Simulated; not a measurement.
All numbers below come from DFT PBE, scalar-relativistic, plane waves, PAW. Settings: cutoff 420 eV, Γ-centred meshes spaced at most about 0.3 Å⁻¹, and about 0.25 Å⁻¹ or finer for metals (2π included), Gaussian smearing. No spin polarisation.

These are static total energies at zero pressure.

Task: Order these relaxed structures of BiSb₃O by energy, lowest first, with the energy over the lowest of them.
A.

```
CELL_PARAMETERS angstrom
3.47689 2.00738 3.02839
-3.47689 2.00738 3.02839
0.00000 -4.01476 3.02839
ATOMIC_POSITIONS crystal
Sb 0.54521 0.08567 0.54521
Sb 0.54521 0.54521 0.08567
Sb 0.08567 0.54521 0.54521
Bi 0.98186 0.98186 0.98186
O 0.54066 0.54066 0.54066
```

B.

```
CELL_PARAMETERS angstrom
4.92098 0.00000 0.00000
0.00000 4.92098 0.00000
0.00000 0.00000 4.92098
ATOMIC_POSITIONS crystal
Sb 0.50000 0.50000 0.00000
Sb 0.00000 0.50000 0.50000
Sb 0.50000 0.00000 0.50000
Bi 0.00000 0.00000 0.00000
O 0.50000 0.50000 0.50000
```

Result: A (0 meV/atom), B (16 meV/atom). Forms: A R3m; B antiperovskite type, Pm-3m. Counting Bi or Sb atoms around O (for each partner element, those within 1.25 times its shortest distance or 1.15 times the sum of covalent radii, where it is the nearest in units of that sum or under 1.3; a plus sign parts groups by distance over the sum of covalent radii; the shortest distance is added where it exceeds 1.18 times the sum of covalent radii): A has O 3+3; B has O 6 from 2.5 Å. Both come from invented guesses. The lowest form computed isn't among them: it has space group I-4m2 (No. 119), 28.4 Å³/atom and lies 96 meV/atom below the best shown.

For metals, differences of a few meV/atom aren't resolved. These runs have no spin–orbit coupling, which can matter for Bi and Sb. Cells relaxed within their symmetry can be saddle points. Some candidate types were left out of the draw beforehand, so a known form may be missing.
